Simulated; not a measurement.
# KH (CsCl type) under strain

KH, CsCl type, relaxed with r2SCAN. The symmetry is Pm-3m (No. 221, cubic); conventional cell a = 3.364 Å, 19.04 Å³ an atom. K has 8 H at 2.91 Å; H has 8 K at 2.91 Å.

The axes x, y and z are those of this cell:
```
K H
1.0
     3.36441    0.00000    0.00000
     0.00000    3.36441    0.00000
     0.00000    0.00000    3.36441
K H
1 1
Direct
  0.00000 0.00000 0.00000
  0.50000 0.50000 0.50000
```

Unstrained: With PBE the valence top lies at R and the conduction bottom at X, 2.251 eV higher; the smallest vertical gap, at R, is 3.646 eV. With r2SCAN the valence top lies at R and the conduction bottom at X, 2.809 eV higher; the smallest vertical gap, at R, is 4.152 eV. The HSE06 gap is indirect, 3.195 eV (R to X), below the direct gap of 4.713 eV at R. Meshes: PBE 8×8×8, r2SCAN 8×8×8, HSE06 6×6×6. Strains are changes of length per length, and xy shears are angles. After each strain the atoms were relaxed again with r2SCAN within the symmetry that the strain leaves, so tilts or polar shifts that break it weren't tested; points keep the names that they have in the unstrained zone. No spin polarisation. The prototype was imposed, so other structures may be more stable.

Changes of the least gap in eV (an overlap counts as a negative gap):

| strain | volume change (%) | space group | PBE | r2SCAN | HSE06 | energy rise, r2SCAN (meV/atom) |
| --- | --- | --- | --- | --- | --- | --- |
| isotropic -2.32 % on every length | -6.8 | Pm-3m | +0.087 | +0.100 | +0.111 | 5.4 |
| biaxial -0.36 % in x and y, z held | -0.7 | P4/mmm | -0.004 | -0.003 | -0.001 | 0.1 |
| xy shear, engineering strain (angle) +1.39 % | 0.0 | Cmmm | 0.000 | 0.000 | 0.000 | 0.1 |

Isotropic -2.32 % on every length. HSE06: the gap goes from 3.195 to 3.306 eV (+0.111 eV). Stress change with r2SCAN, compression positive: xx +1.38, yy +1.38, zz +1.38 GPa. For HSE06, dE_g/d ln V = -1.6 eV over this step.

Biaxial -0.36 % in x and y, z held. HSE06: the gap goes from 3.195 to 3.194 eV (-0.001 eV). Stress change with r2SCAN, compression positive: xx +0.20, yy +0.20, zz -0.03 GPa.

Xy shear, engineering strain (angle) +1.39 %. HSE06: the gap goes from 3.195 to 3.195 eV (0.000 eV). Stress change with r2SCAN, compression positive: xx 0.00, yy 0.00, zz 0.00, xy -0.09 GPa.

The meshes of the hybrids are coarse, so their gaps aren't converged to the digits shown.

Run times: 15 timed runs behind this (inputs of 2 atoms) took 1.2 to 50 s of wall time each (median 4.2 s), on 2 to 4 threads of Intel Xeon at 2.5 GHz (Skylake/Cascade Lake), where recorded. For example: PBE single point (3 runs), 1.2 to 1.9 s each on 4 threads; PBE band structure, 1.6 s on 2 threads; r2SCAN single point (4 runs), 2.2 to 4.2 s each on 2 to 4 threads; r2SCAN relaxation, 6.3 s on 2 threads; PBE relaxation, 6.6 s on 2 threads; HSE06 single point (4 runs), 28 to 50 s each on 2 to 4 threads. The times give a sense of scale, and aren't a controlled comparison. Some hosts were shared with other jobs. The program was a development build.
